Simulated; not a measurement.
Level of theory: DFT PBE, scalar-relativistic, plane waves, PAW. All cells share a 420 eV cutoff and Γ-centred k meshes spaced about 0.3 Å⁻¹ or finer (0.25 for metals, 2π included). Collinear spin in cells that started with moments and kept them past the coarse steps, no spin elsewhere.

These are static total energies at zero pressure. All come from trial cells, and lower structures may exist.

Question: Which of these relaxed structures of CaRuO is the lowest in energy?
A.

```
CELL_PARAMETERS angstrom
3.36151 0.00000 0.00000
0.00000 3.36151 0.00000
0.00000 0.00000 9.09177
ATOMIC_POSITIONS crystal
Ca 0.00000 0.50000 0.36334
Ca 0.50000 0.00000 0.63666
Ru 0.50000 0.50000 0.00000
Ru 0.00000 0.00000 0.00000
O 0.00000 0.50000 0.62210
O 0.50000 0.00000 0.37790
```

B.

```
CELL_PARAMETERS angstrom
8.49673 0.00000 0.00000
0.00000 3.75622 0.00000
0.00000 0.00000 7.29474
ATOMIC_POSITIONS crystal
Ca 0.33968 0.75000 0.58175
Ca 0.16032 0.25000 0.08175
Ca 0.66032 0.25000 0.41825
Ca 0.83968 0.75000 0.91825
Ru 0.02543 0.25000 0.58740
Ru 0.47457 0.75000 0.08740
Ru 0.97457 0.75000 0.41260
Ru 0.52543 0.25000 0.91260
O 0.98312 0.25000 0.84641
O 0.51688 0.75000 0.34641
O 0.01688 0.75000 0.15359
O 0.48312 0.25000 0.65359
```

C.

```
CELL_PARAMETERS angstrom
1.89097 1.09175 9.52393
-1.89097 1.09175 9.52393
0.00000 -2.18351 9.52393
ATOMIC_POSITIONS crystal
Ca 0.87731 0.87731 0.87731
Ca 0.12269 0.12269 0.12269
Ru 0.34921 0.34921 0.34921
Ru 0.65079 0.65079 0.65079
O 0.20652 0.20652 0.20652
O 0.79348 0.79348 0.79348
```

Answer: B. It has space group Pnma (No. 62); the next, A, with space group P4/nmm (No. 129), lies 35 meV/atom higher. Largest moments: B no spin, A no spin, C 0.6 μB. Counting O atoms around Ca and Ru (those within 1.25 times the shortest such distance or 1.15 times the sum of covalent radii, 1.27 where that leaves under three; the shortest distance is added where it exceeds 1.18 times the sum of covalent radii), the lowest has Ca 3, Ru 1 and the next has Ca 5, Ru 4 from 3.8 Å.

Another magnetic order may lie lower. Cells relaxed within their symmetry can be saddle points. Some structure types and database cells were kept out of the candidates from the start, so a known form may be missing.

Time and hardware: 6 of the runs behind this (inputs of 6 to 12 atoms; 1 unconverged or failed) lasted 75 s to 13 min of wall time each (median 5.8 min), on one thread of Arm Neoverse V1. Launch command: `dft run input.yaml --threads 1 --pin off --max-ram 2560MiB --backend cpu --events-out ev --progress --plain --runs-dir out`. The hosts were shared with other jobs. The program was a development build.
